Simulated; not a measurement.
ThN (rocksalt structure)

Method: PBE, scalar-relativistic; no spin polarisation; PAW, 420 eV, 8×8×8 k-mesh, Gaussian smearing of 0.05 eV; PAW files: the program's generated set soft_2.

```yaml
crystal:
  lattice:
    - [0.00000, 5.17315, 5.17315]
    - [2.58657, 0.00000, 2.58657]
    - [2.58657, 2.58657, 0.00000]
  atoms:
    - { symbol: Th, position: [0.25000, 0.50000, 0.50000] }
    - { symbol: N, position: [0.00000, 0.00000, 0.00000] }
    - { symbol: Th, position: [0.75000, 0.50000, 0.50000] }
    - { symbol: N, position: [0.50000, 0.00000, 0.00000] }
```

The compound is reported in the structure type of the start.

The cell above (space group Fm-3m at a tolerance of 0.05 Å) comes from a relaxation within its symmetry on a finer mesh. All atoms were then moved at random (spread 0.10 Å) and the cell was relaxed without symmetry at fixed volume.

**Question.** Is the structure a local minimum under this test?

**Answer.** It returns: the energy ends within 0.1 meV/atom of the undisturbed cell and space group Fm-3m is found again (tolerance 0.05 Å). The test covers only distortions that fit this cell.

step (a selection, trial steps included), E − E(end) (meV/atom) and a bar:
```
        1      125.0 ##############################
        2       10.4 ##
        3        0.3 
        4        0.0 
        5        0.0
```

These numbers lack spin–orbit coupling. The k-mesh is coarse, so small energy differences aren't converged.

Wall times with 4 atoms in the input, where recorded: PBE single point, 4.3 s; PBE fixed-volume relaxation, 2.1 min. They ran on 2 threads (processor not recorded). Launch command: `dft run input.yaml --threads 2 --pin off --max-ram 2662MiB --backend cpu --events-out ev --progress --plain --runs-dir out`. The times give a sense of scale, and aren't a controlled comparison. The program was a development build.
